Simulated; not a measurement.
Method: DFT PBE, scalar-relativistic, plane waves, PAW. Cutoff 420 eV, Γ-centred meshes of about 0.25 Å⁻¹ or finer for metals and 0.3 Å⁻¹ for insulators (2π included), Gaussian smearing. No spin polarisation.

All energies are static (0 K, no zero-point motion).

Two relaxed structures of Si3B2C2:

1. Space group Immm (No. 71), orthorhombic, a = 2.781 Å, b = 3.735 Å, c = 15.494 Å. Si on a site of symmetry mm2 has 1 C at 1.88 Å and 4 Si at 2.49 Å; around Si on a site of symmetry mmm lie 4 C at 2.44 Å, 8 B at 2.48 Å and 2 Si at 2.78 Å; around B lie 2 C at 1.56 Å, 1 B at 1.71 Å and 4 Si at 2.48 Å; around C lie 2 B at 1.56 Å, 1 Si at 1.88 Å and 2 Si at 2.44 Å.

2. Space group I-4m2 (No. 119), tetragonal, a = 3.127 Å, c = 30.197 Å. Si on a site of symmetry 2mm is surrounded by 2 C at 1.91 Å and 2 B at 2.06 Å; Si on a site of symmetry -4m2 is surrounded by 4 B at 2.05 Å; Si on a second site of symmetry 2mm is surrounded by 4 C at 1.90 Å; B on its first site has 2 B at 1.65 Å and 2 Si at 2.06 Å; around C on its first site lie 4 Si at 1.90–1.91 Å; 3 more sites not described.

Problem. Which form is favoured at zero pressure, and by what margin per atom?

Solution. Cell 2 is lower, by 0.37 eV/atom. Cell 1 has space group Immm (No. 71), 11.5 Å³/atom and no gap on its mesh; cell 2 has space group I-4m2 (No. 119), 10.5 Å³/atom and no gap. Counting B or Si atoms around C (for each partner element, those within 1.25 times its shortest distance or 1.15 times the sum of covalent radii, where it is the nearest in units of that sum or under 1.3), cell 1 has C 3 and cell 2 has C 4. Cell 1 holds Si–Si nets (shortest 2.49 Å) and B–B pairs (shortest 1.71 Å); cell 2 holds B–B chains (shortest 1.65 Å). The denser one is the lower, and pressure would at first widen the difference. Even the lower one lies +0.06 eV/atom against the reference forms of the elements (uncorrected), so neither is stable at this level. Both come from trial cells of a structure search.

Trial moments fell under 0.15 μB along the way in Immm; another start might hold them. Cells relaxed within their symmetry can be saddle points.

Wall time of the runs, where recorded: PBE single point (2 runs, 7 atoms), 48 to 60 s each on one thread; PBE cell relaxation (2 runs, 7 to 14 atoms), 1.7 to 7.3 min each on 1 to 4 threads. They ran on Intel Xeon Platinum 8259CL (Skylake/Cascade Lake). Launch command of the longest: `dft run input.yaml --threads 1 --pin off --max-ram 2560MiB --backend cpu --events-out ev --progress --plain --runs-dir out`. This isn't a like-for-like benchmark. The hosts were shared, and the program was a development build.
